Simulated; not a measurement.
Cu Kα1 powder pattern (kinematic, no thermal factors).
2θ (°) (relative intensity): 12.35 (100), 21.48 (2), 24.85 (29), 28.60 (2), 31.26 (21), 33.07 (20), 36.05 (4), 37.66 (3), 38.24 (15), 43.76 (8), 44.28 (2), 47.96 (12), 54.75 (5), 55.93 (4), 59.07 (1), 59.21 (2), 59.49 (1), 60.74 (2), 64.01 (14), 65.08 (3), 65.21 (3), 66.93 (3), 67.97 (2), 69.52 (4), 72.58 (2), 76.46 (3), 76.71 (2), 80.77 (1), 81.74 (1), 85.86 (2)

The pattern is computed from a structure relaxed with the program, DFT PBE, scalar-relativistic, plane waves, PAW. No spin polarisation. Its elements are B, P.

**Question.** Give the structure.

**Answer.** BP.
Space group P-6m2 (No. 187). a = 8.268 Å, b = 8.268 Å, c = 3.119 Å, α = 90.00°, β = 90.00°, γ = 120.00°
```
atom  site  symmetry       x       y       z
   B    3j       mm2  0.5335  0.0671  0.0000
   B    1d      -6m2  0.3333  0.6667  0.5000
   P    3k       mm2  0.4663  0.9326  0.5000
   P    1e      -6m2  0.6667  0.3333  0.0000
```

A pattern alone doesn't exclude other cells with like lines; this is the one computed.

Another cell of BP relaxed alike, in P3_121, lies 0.43 eV/atom lower, so this cell isn't the stable form at this level.

The structure comes from a generated guess; another structure or a mixture of phases may lie lower.

Wall-clock times, where recorded: PBE cell relaxation (2 runs, 8 to 12 atoms), 97 s to 1.8 min each; PBE single point (8 atoms), 4 min. They ran on one thread of Arm Neoverse N1 or Arm Neoverse V1. The times give a sense of scale, and aren't a controlled comparison. The hosts were shared with other jobs. The program was a development build.
